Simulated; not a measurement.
input.yaml

```yaml
crystal:
  lattice:
    - [2.773515266, 0.0, 0.0]
    - [-1.386757633, 2.4019346782, 0.0]
    - [0.0, 0.0, 5.0907759135]
  atoms:
    - { symbol: Nb, position: [0.3333333333, 0.6666666667, 0.25] }
    - { symbol: Nb, position: [0.6666666667, 0.3333333333, 0.75] }
hamiltonian:
  xc: lda
  pseudopotentials:
    kind: paw
    paw:
      Nb: "pseudopotentials/Nb.paw"
basis:
  ecutwfc: 420
  fft_grid_basis: typed
kpoints:
  mp_grid: { grid: [14, 14, 7], shift: [0, 0, 0] }
magnetization:
  spin_polarized: false
scf:
  occupations: { method: fermi_dirac, width: 0.1 }
  lower_state_search: "off"
output:
  stress: true
  write_density: true
  write_potential: true
  elf: true
  volumetric_format: npy
```

Terminal output

```
Warning: the record states the generating functional pbe (its physics header spells it `PBE`), which answers neither for hamiltonian.xc's functional nor for the lda family's — results may be inconsistent (PPs are generated against a specific XC)
Engine: dft, aarch64-unknown-linux-gnu
Pseudopotentials: kind: paw
Pseudopotential: Nb, paw, valence charge 13, recommended cutoff 420 eV (normal) 
Functional definition: SPW92
  exchange = slater_x
  correlation = pw_c
Crystal: 2 atoms, lattice volume = 33.914 Å³
Basis set: ecut = 420 eV, 665 PW (Γ)
Bands: 17, of which v1, the nominal top of the filled ones, is band 13 counted from 1 (12 counted from 0)
Symmetry: 24 space group operations
Space group: P63/mmc (ITA 194), of the structure as read, at distance tolerance 3.2e-5 Å
k-points: 96 of 1372
Non-local potential: Nb, projectors of the file, l = 0: 3, l = 1: 2, l = 2: 2, l = 3: 1
PAW form: soft (Blöchl's): semilocal exchange-correlation on the pseudo side does not see the compensation charge
PAW frozen core: Nb, regenerated for the run's functional, and the local potential with it (the file was generated under x = pbe(κ = 0.804, μ = 0.2195149727645171), c = pbe(β = 0.06672455060314922))
PAW one-centre angular grid: Nb, 590 points (default); XC on 64 Gauss nodes
Initial density: superposition of atomic densities (neutral atoms: chi_scale 0, normalization atom), corrected by the library's trained network
Initial wavefunctions: pseudopotential atomic-orbital guess
Functional: x = slater, c = lda
SCF iter   1: F=—  HF=-8884.571737 eV  |F-HF|=—  |Δ(HF+E_count)|=         —  Δρ=7.13e-3  dr2=9.82e-3  ethr=1.77e-3  ⟨swp⟩=5.1  Hψ=7363  notcnv=0
SCF iter   2: F=—  HF=-8884.569832 eV  |F-HF|=—  |Δ(HF+E_count)|=   1.91e-3  Δρ=4.27e-3  dr2=4.01e-3  ethr=3.78e-5  ⟨swp⟩=1.2  Hψ=2444  notcnv=0
SCF iter   3: F=—  HF=-8884.568795 eV  |F-HF|=—  |Δ(HF+E_count)|=   1.04e-3  Δρ=5.27e-4  dr2=4.39e-5  ethr=1.54e-5  ⟨swp⟩=2.4  Hψ=2552  notcnv=0
SCF iter   4: F=—  HF=-8884.568792 eV  |F-HF|=—  |Δ(HF+E_count)|=   3.17e-6  Δρ=2.62e-4  dr2=1.93e-5  ethr=1.69e-7  ⟨swp⟩=2.0  Hψ=2965  notcnv=0
SCF iter   5: F=—  HF=-8884.568783 eV  |F-HF|=—  |Δ(HF+E_count)|=   8.45e-6  Δρ=6.15e-5  dr2=8.87e-7  ethr=7.43e-8  ⟨swp⟩=2.4  Hψ=2751  notcnv=0
SCF iter   6: F=-8884.568783 eV  HF=-8884.568783 eV  |F-HF|=2.89e-9  |Δ(HF+E_count)|=   4.08e-7  Δρ=5.89e-6  dr2=4.73e-9  ethr=3.85e-10  ⟨swp⟩=8.6  Hψ=11214  notcnv=0
SCF 1 converged in 6 iterations: F = -8884.568783 eV  dr2 = 4.73e-9
SCF converged after 6 iterations
Free energy (F): -8884.568783 eV
Harris-Foulkes:  -8884.568783 eV  (|F-HF|=2.89e-9)
Internal energy: -8884.486778 eV  (E = F + TS)
E sigma→0 (E₀):  -8884.527781 eV
Entropy (-TS):   -0.082005 eV (-41.002 meV/atom)
Fermi energy:    19.169465 eV
--- Per-component energies (eV) ---
  E_band       = -106.026904
  E_kinetic    = 797.610541
  E_local      = -1340.143270  (includes V_loc(G=0)·N_el)
  E_nonlocal   = 250.549476
  E_hartree    = 418.709984
  E_xc         = -351.035899
  E_vxc        = -428.111134  (∫ρ·V_xc dr)
  E_paw        = -5931.110942  (= ΣΔE_a)
  E_vpaw       = -223.350696  (= ΣTr[D̂ρ^β])
  E_aug_tail   = 0.000012  (compensation charges beyond the density's cutoff)
  E_ewald      = -2729.918068
  E_core_change = 0.851389  (= ΣΔE_core)
  E_smearing   = -0.082005  (= −TS)
  E_closure    = 0.000000  (closes the sum)
  Σ components = -8884.568783   (vs F -8884.568783, Δ=0.00e0)
--- Stress (GPa, compression-positive) ---
        7.739408       0.000000       0.000000
        0.000000       7.739408       0.000000
        0.000000       0.000000       7.834905
  P = ⅓ Tr σ = 7.7712 GPa (77.712 kbar)
--- Band table (eV; the first three rows and the last of 96) ---
  k-point 0: bands = ["-35.3543", "-35.1699", "-12.0647", "-10.8026", "-10.5146", "-10.5146", "-10.4058", "-10.4058", "12.7923", "14.9985", "17.9326", "19.4226", "19.4226", "19.9189", "19.9189", "19.9388", "21.9864"]
  k-point 1: bands = ["-35.3453", "-35.1792", "-12.0063", "-10.8697", "-10.5093", "-10.5093", "-10.4113", "-10.4113", "12.9758", "15.0050", "17.8702", "19.4089", "19.4089", "19.5532", "19.8603", "19.8603", "22.1319"]
  k-point 2: bands = ["-35.3202", "-35.2052", "-11.8405", "-11.0549", "-10.4943", "-10.4943", "-10.4265", "-10.4265", "13.4819", "14.9700", "17.7340", "18.7073", "19.3994", "19.3994", "19.7170", "19.7170", "22.5100"]
  k-point 95: bands = ["-34.9242", "-34.9209", "-11.9059", "-11.8830", "-11.6271", "-11.5758", "-10.9903", "-10.9703", "16.4012", "16.6285", "17.2722", "17.4700", "18.6963", "18.8559", "20.3872", "20.6680", "23.7638"]
```

Time and hardware: the run behind this (2 atoms in its input) took 2 s (wall time) on 2 threads (processor not recorded). The program was a development build.
